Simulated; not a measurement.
Input

```yaml
crystal:
  lattice:
    - [-1.9170397108, 1.9170397108, 1.9170397108]
    - [1.9170397108, -1.9170397108, 1.9170397108]
    - [1.9170397108, 1.9170397108, -1.9170397108]
  atoms:
    - { symbol: Sn, position: [0.0, 0.0, 0.0] }
hamiltonian:
  xc: revpbe
  pseudopotentials:
    kind: paw
    paw:
      Sn: "pseudopotentials/Sn.paw"
basis:
  ecutwfc: 420
  fft_grid_basis: typed
kpoints:
  mp_grid: { grid: [13, 13, 13], shift: [0, 0, 0] }
magnetization:
  spin_polarized: false
scf:
  occupations: { method: fermi_dirac, width: 0.1 }
  lower_state_search: "off"
output:
  stress: true
```

Terminal output

```
Engine: dft, aarch64-unknown-linux-gnu
Pseudopotentials: kind: paw
Pseudopotential: Sn, paw, valence charge 14, recommended cutoff 420 eV (normal) 
Functional definition: revPBE
  parameter kappa = 1.245
  parameter beta = 0.06672455060314922
  exchange = pbe_x(kappa = kappa, mu = beta*pi^2/3)
  correlation = pbe_c(beta = beta)
Crystal: 1 atoms, lattice volume = 28.181 Å³
Basis set: ecut = 420 eV, 555 PW (Γ)
Bands: 11, of which v1, the nominal top of the filled ones, is band 7 counted from 1 (6 counted from 0)
Symmetry: 48 space group operations
Space group: Im-3m (ITA 229), of the structure as read, at distance tolerance 3.0e-5 Å
k-points: 84 of 2197
Non-local potential: Sn, projectors of the file, l = 0: 2, l = 1: 2, l = 2: 2, l = 3: 2
PAW form: soft (Blöchl's): semilocal exchange-correlation on the pseudo side does not see the compensation charge
PAW frozen core: Sn, regenerated for the run's functional, and the local potential with it (the file was generated under x = pbe(κ = 0.804, μ = 0.2195149727645171), c = pbe(β = 0.06672455060314922))
PAW one-centre angular grid: Sn, 590 points (default); XC on 64 Gauss nodes
Initial density: superposition of atomic densities (neutral atoms: chi_scale 0, normalization atom), corrected by the library's trained network
Initial wavefunctions: pseudopotential atomic-orbital guess
Functional: x = revpbe(κ = 1.245, μ = 0.2195149727645171), c = pbe(β = 0.06672455060314922)
SCF iter   1: F=—  HF=-6030.237459 eV  |F-HF|=—  |Δ(HF+E_count)|=         —  Δρ=1.69e-3  dr2=3.97e-4  ethr=1.77e-3  ⟨swp⟩=5.0  Hψ=5335  notcnv=0
SCF iter   2: F=—  HF=-6030.236809 eV  |F-HF|=—  |Δ(HF+E_count)|=   6.49e-4  Δρ=7.56e-4  dr2=8.85e-5  ethr=2.83e-6  ⟨swp⟩=2.0  Hψ=2095  notcnv=0
SCF iter   3: F=—  HF=-6030.236828 eV  |F-HF|=—  |Δ(HF+E_count)|=   1.84e-5  Δρ=3.18e-4  dr2=2.14e-5  ethr=6.32e-7  ⟨swp⟩=1.0  Hψ=914  notcnv=0
SCF iter   4: F=—  HF=-6030.236833 eV  |F-HF|=—  |Δ(HF+E_count)|=   5.48e-6  Δρ=6.41e-5  dr2=1.54e-6  ethr=1.53e-7  ⟨swp⟩=1.6  Hψ=1038  notcnv=0
iter 5 did not close the SCF: its close was put off for the readings that it lacked (scf_convergence_deferred on its scf_iter line)
SCF iter   5: F=-6030.236833 eV  HF=-6030.236833 eV  |F-HF|=8.99e-9  |Δ(HF+E_count)|=   8.47e-8  Δρ=6.34e-6  dr2=7.62e-9  ethr=1.10e-8  ⟨swp⟩=2.6  Hψ=1440  notcnv=0
SCF iter   6: F=-6030.236833 eV  HF=-6030.236833 eV  |F-HF|=1.67e-10  |Δ(HF+E_count)|=   9.76e-9  Δρ=1.09e-6  dr2=1.70e-10  ethr=5.44e-11  ⟨swp⟩=2.0  Hψ=2963  notcnv=0
SCF 1 converged in 6 iterations: F = -6030.236833 eV  dr2 = 1.70e-10
SCF converged after 6 iterations
Free energy (F): -6030.236833 eV
Harris-Foulkes:  -6030.236833 eV  (|F-HF|=1.67e-10)
Internal energy: -6030.215042 eV  (E = F + TS)
E sigma→0 (E₀):  -6030.225938 eV
Entropy (-TS):   -0.021791 eV (-21.791 meV/atom)
Fermi energy:    10.393186 eV
--- Per-component energies (eV) ---
  E_band       = -87.079219
  E_kinetic    = 185.231714
  E_local      = -847.555046  (includes V_loc(G=0)·N_el)
  E_nonlocal   = -33.206975
  E_hartree    = 528.367646
  E_xc         = -383.027460
  E_vxc        = -95.406953  (∫ρ·V_xc dr)
  E_paw        = -4140.593384  (= ΣΔE_a)
  E_vpaw       = -352.877676  (= ΣTr[D̂ρ^β])
  E_aug_tail   = -0.000000  (compensation charges beyond the density's cutoff)
  E_ewald      = -1339.450554
  E_core_change = 0.019018  (= ΣΔE_core)
  E_smearing   = -0.021791  (= −TS)
  E_closure    = -0.000000  (closes the sum)
  Σ components = -6030.236833   (vs F -6030.236833, Δ=0.00e0)
--- Stress (GPa, compression-positive) ---
        0.246009       0.000000      -0.000000
        0.000000       0.246009       0.000000
        0.000000       0.000000       0.246009
  P = ⅓ Tr σ = 0.2460 GPa (2.460 kbar)
```

Time and hardware: the revPBE equation of state behind this took 1.1 s on 2 threads (processor not recorded). The program was a development build.
